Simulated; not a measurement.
Polymorphs of Zn₂GeN₃

Computed with DFT PBE, scalar-relativistic, plane waves, PAW. Settings: cutoff 420 eV, Γ-centred meshes spaced at most about 0.3 Å⁻¹, and about 0.25 Å⁻¹ or finer for metals (2π included), Gaussian smearing. No spin polarisation.

Energies over the elements count from the elements' standard structures at the same level (N₂ as a molecule), with no fitted energy shifts.

All energies are static (0 K, no zero-point motion). Only the structures computed here compete, so a lower one can exist. In Amm2, Cmmm at 10.6 Å³/atom, P-3m1, R-3m, Cmmm at 12.6 Å³/atom and others an odd number of electrons in the primitive cell allows no gap without spin; a larger cell or a magnetic state could open one.

Invented guesses were relaxed alike, and ends that match in structure were merged. ΔE counts from the first row. Coordination counts N atoms around Ge and Zn (those within 1.25 times the shortest such distance or 1.15 times the sum of covalent radii; the shortest distance is added where it is long for a bond). The ends were matched against large subsets of the Crystallography Open Database and the Materials Project, so a missing match doesn't prove that a structure is unreported.

| # | reached from | type and space group | atoms | Å³/atom | coordination | ΔE (meV/atom) | gap on mesh (eV) | in databases |
| --- | --- | --- | --- | --- | --- | --- | --- | --- |
| 1 | a relaxed cell, shaken at random and relaxed again | Amm2 (No. 38) | 6 | 11.3 | Zn 4, Ge 5 | 0 | 0.00 | no match |
| 2 | Li2PrO3 type (Cmmm) | Cmmm (No. 65) | 6 | 10.6 | Zn 5, Ge 6 | 109 | 0.00 | no match |
| 3 | Sn2GeTe3 type (P-3m1) | P-3m1 (No. 164) | 6 | 10.0 | Zn 6, Ge 6 | 152 | 0.00 | no match |
| 4 | Sm2GeRh3 type (R-3m) | R-3m (No. 166) | 6 | 11.2 | Zn 3, Ge 6 | 729 | 0.00 | no match |
| 5 | CeAl2Cu3 type (Cmmm) | Cmmm (No. 65) | 6 | 12.6 | Zn 4, Ge 2 | 757 | 0.00 | no match |
| 6 | LaB2Ru3 type (P6/mmm) | P6/mmm (No. 191) | 6 | 11.9 | Zn 6, Ge 12 from 3.0 Å | 1057 | 0.00 | no match |
| 7 | random cell | P6/mmm (No. 191) | 6 | 19.2 | Zn 6 from 3.3 Å, Ge 6 | 1763 | 0.00 | no match |

The lowest: Space group Amm2 (No. 38), orthorhombic, a = 2.873 Å, b = 8.991 Å, c = 5.258 Å. Zn is surrounded by 4 N at 1.97–2.12 Å; Ge has 5 N at 1.92–1.99 Å; N on a site of symmetry mm2 is surrounded by 1 Ge at 1.92 Å and 4 Zn at 2.12 Å; N on a site of symmetry m is surrounded by 2 Zn at 1.97–2.03 Å and 2 Ge at 1.99 Å. Its energy over the elements is +0.27 eV/atom. It can't be a ground state, since the elements alone are lower. An observed structure of this formula, if there is one, may be missing.

```cif
data_structure
_symmetry_space_group_name_H-M 'Amm2'
_symmetry_Int_Tables_number 38
_cell_length_a 2.8731
_cell_length_b 8.9909
_cell_length_c 5.2578
_cell_angle_alpha 90.000
_cell_angle_beta 90.000
_cell_angle_gamma 90.000
_cell_volume 135.82
loop_
_atom_site_label
_atom_site_type_symbol
_atom_site_symmetry_multiplicity
_atom_site_Wyckoff_symbol
_atom_site_fract_x
_atom_site_fract_y
_atom_site_fract_z
_atom_site_occupancy
Zn1 Zn 4 d 0.00000 0.84887 0.56366 1
Ge1 Ge 2 b 0.50000 0.00000 0.05367 1
N1 N 2 b 0.50000 0.00000 0.41914 1
N2 N 4 d 0.00000 0.64040 0.45008 1
```

The second: Space group Cmmm (No. 65), orthorhombic, a = 4.338 Å, b = 9.567 Å, c = 3.072 Å. Around Zn lie 5 N at 2.02–2.17 Å; around Ge lie 4 N at 2.02 Å and 2 N at 2.17 Å; around N on a site of symmetry mmm lie 4 Zn at 2.12 Å and 2 Ge at 2.17 Å; around N on a site of symmetry m2m lie 1 Zn at 2.02 Å, 2 Ge at 2.02 Å and 2 Zn at 2.17 Å. Counting N atoms around Ge and Zn, the first has Zn 4, Ge 5 and the second has Zn 5, Ge 6. Shaken at random and relaxed again, row 2 falls into row 1, 109 meV/atom lower, so it is a saddle point or a shallow minimum. Cells without such a test can be saddle points. Some candidate types were left out of the draw beforehand, so a known form may be missing.

The positive formation energy of the lowest structure, +0.27 eV/atom, fits the electron count. With Zn(II), Ge(IV) and nitride ions, the formula is one electron short per formula unit, unlike the charge-balanced semiconductor ZnGeN₂. The missing electron probably leaves a hole in the N 2p-derived valence states, which weakens the bonding while the strong triple bond of N₂ favours decomposition.

Among the three lowest structures, the energy rises as the cation coordination increases and the volume shrinks, so denser packing doesn't pay. This suits the preference of Zn and Ge for directional, tetrahedral sp³ bonding to nitrogen. The trend doesn't extend to the R-3m and second Cmmm structures, where three-coordinate Zn and two-coordinate Ge, respectively, suggest a penalty for too few bonds. In the two P6/mmm structures, one cation has no normal bonds to nitrogen at all.

The equal numbers of cations and anions would also allow a fully tetrahedral, wurtzite-derived network, which none of the rows represents, so the five-coordinate Ge of the lowest structure shouldn't be read as an intrinsic preference.
